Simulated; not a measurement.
Structure: HgF2 (fluorite), at its r2SCAN minimum. The symmetry is Fm-3m (No. 225, cubic); a = 5.547 Å in the conventional setting, 14.22 Å³ an atom. Around Hg lie 8 F at 2.40 Å; around F lie 4 Hg at 2.40 Å.

4 runs of the program on this cell differ in the functional (and in the settings that go with it). Levels are in eV from each run's valence top; v1 is the last filled band, c1 the first empty one.

Run A, mean stress -5.4 GPa (compression positive):

| point | v5 | v3 | v1 | c1 | c2 | c3 |
| --- | --- | --- | --- | --- | --- | --- |
| Γ | -1.53 | 0.00 | 0.00 | 0.70 | 11.48 | 11.48 |
| X | -2.93 | -1.12 | -0.23 | 5.06 | 8.40 | 11.23 |
| U | -2.50 | -1.44 | -0.23 | 5.01 | 9.45 | 10.00 |
| L | -2.70 | -2.30 | -0.11 | 4.44 | 7.91 | 13.05 |

Run B, mean stress 0.0 GPa (compression positive):

| point | v5 | v3 | v1 | c1 | c2 | c3 |
| --- | --- | --- | --- | --- | --- | --- |
| Γ | -1.47 | 0.00 | 0.00 | 1.50 | 12.69 | 12.69 |
| X | -2.97 | -1.07 | -0.20 | 5.88 | 9.52 | 11.90 |
| U | -2.47 | -1.38 | -0.20 | 5.83 | 10.59 | 10.84 |
| L | -2.60 | -2.22 | -0.10 | 5.21 | 8.78 | 14.39 |

Run C, mean stress +5.1 GPa (compression positive):

| point | v5 | v3 | v1 | c1 | c2 | c3 |
| --- | --- | --- | --- | --- | --- | --- |
| Γ | -1.46 | 0.00 | 0.00 | 0.94 | 11.84 | 11.84 |
| X | -2.96 | -1.06 | -0.20 | 5.26 | 8.70 | 11.73 |
| U | -2.46 | -1.37 | -0.21 | 5.21 | 9.75 | 10.41 |
| L | -2.59 | -2.21 | -0.10 | 4.63 | 8.28 | 13.38 |

Run D, mean stress +0.6 GPa (compression positive):

| point | v5 | v3 | v1 | c1 | c2 | c3 |
| --- | --- | --- | --- | --- | --- | --- |
| Γ | -1.47 | 0.00 | 0.00 | 3.76 | 14.89 | 14.89 |
| X | -3.24 | -1.09 | -0.16 | 8.40 | 11.69 | 14.47 |
| U | -2.61 | -1.41 | -0.18 | 8.35 | 12.80 | 13.34 |
| L | -2.68 | -2.30 | -0.08 | 7.67 | 11.17 | 16.67 |

Question: Match the runs to LDA, PBE, r2SCAN, DDH-PBE0.

Answer: A is LDA, B is r2SCAN, C is PBE, D is DDH-PBE0. In order of the gap: LDA 0.70, PBE 0.94, r2SCAN 1.50, DDH-PBE0 3.76 eV. The stress vanishes for r2SCAN, which relaxed the cell.

Calculated for a static, non-magnetic cell.

Spin-orbit coupling is left out; in compounds of Pb, Bi, Tl or Hg it can lower a gap by up to about 1 eV, split its edges or invert the bands.

The stress of a hybrid is loosely converged in these runs.

The meshes of the hybrids are coarse, so their gaps aren't converged to the digits shown.

Timing: 7 timed runs behind this (inputs of 3 atoms) needed 1.8 s to 1.8 min of wall time each (median 14 s), on 2 threads of Arm Neoverse N1. Of these: LDA single point, 1.8 s; PBE band structure, 2.5 s; r2SCAN single point, 4 s; r2SCAN relaxation, 14 s; PBE relaxation, 27 s. Launch command: `dft run input.yaml --threads 2 --pin off --max-ram 2211MiB --backend cpu --events-out ev --progress --plain --runs-dir out`. The times give a sense of scale, and aren't a controlled comparison. The hosts were shared with other jobs. The program was a development build.
